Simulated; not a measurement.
Wurtzite MgSe was relaxed with 4 functionals in a PAW code, cell and atoms free, the symmetry of the start kept (meshes: PBE 6×6×4, r2SCAN 6×6×4, PBEsol 6×6×4, LDA 6×6×4). The structure was generated, not taken from experiment, and needn't be the ground state; spin polarisation is off.

The PBEsol result:
```
Mg Se
1.0
     4.21860    0.00000    0.00000
    -2.10930    3.65341    0.00000
     0.00000    0.00000    6.78639
Mg Se
2 2
Direct
  0.33333 0.66667 0.99776
  0.66667 0.33333 0.49776
  0.33333 0.66667 0.37724
  0.66667 0.33333 0.87724
```

It is hexagonal, P6_3mc (No. 186); conventional cell a = 4.219 Å, c = 6.786 Å, 26.15 Å³ an atom. Mg is surrounded by 4 Se at 2.57–2.58 Å; Se is surrounded by 4 Mg at 2.57–2.58 Å.

**Question.** Order the functionals by the relaxed volume, smallest first.
A. PBE
B. r2SCAN
C. LDA
D. PBEsol

**Answer.** C (25.31 Å³/atom), D (26.15 Å³/atom), B (26.30 Å³/atom), A (26.93 Å³/atom).

**Question.** What lattice does r2SCAN give?

**Answer.** a = 4.223 Å, c = 6.812 Å; the volume differs by +0.6 % from PBEsol's. Mg has 4 Se at 2.57–2.58 Å; Se has 4 Mg at 2.57–2.58 Å.

**Question.** How does the cell change with PBE?

**Answer.** a = 4.258 Å, c = 6.863 Å; the volume differs by +3.0 % from PBEsol's. Around Mg lie 4 Se at 2.59–2.60 Å; around Se lie 4 Mg at 2.59–2.60 Å.

**Question.** Held at the r2SCAN cell, what mean stress do LDA and PBE find, and does its sign point to their own minimum?

**Answer.** Yes. LDA -1.81 GPa, and its relaxed volume is -3.8 % from r2SCAN's; PBE +1.12 GPa, and its relaxed volume is +2.4 % from r2SCAN's. Compression counts positive, so a positive stress asks for a larger cell.

Wall-clock times with 4 atoms in the input: PBEsol relaxation, 14 s; LDA relaxation, 17 s; LDA single point, 19 s; PBE relaxation, 25 s; PBE band structure, 29 s; r2SCAN relaxation, 45 s. They ran on 2 threads of Arm Neoverse N1. Launch command: `dft run input.yaml --threads 2 --pin off --max-ram 2211MiB --backend cpu --events-out ev --progress --plain --runs-dir out`. This isn't a like-for-like benchmark. The hosts were shared, and the program was a development build.
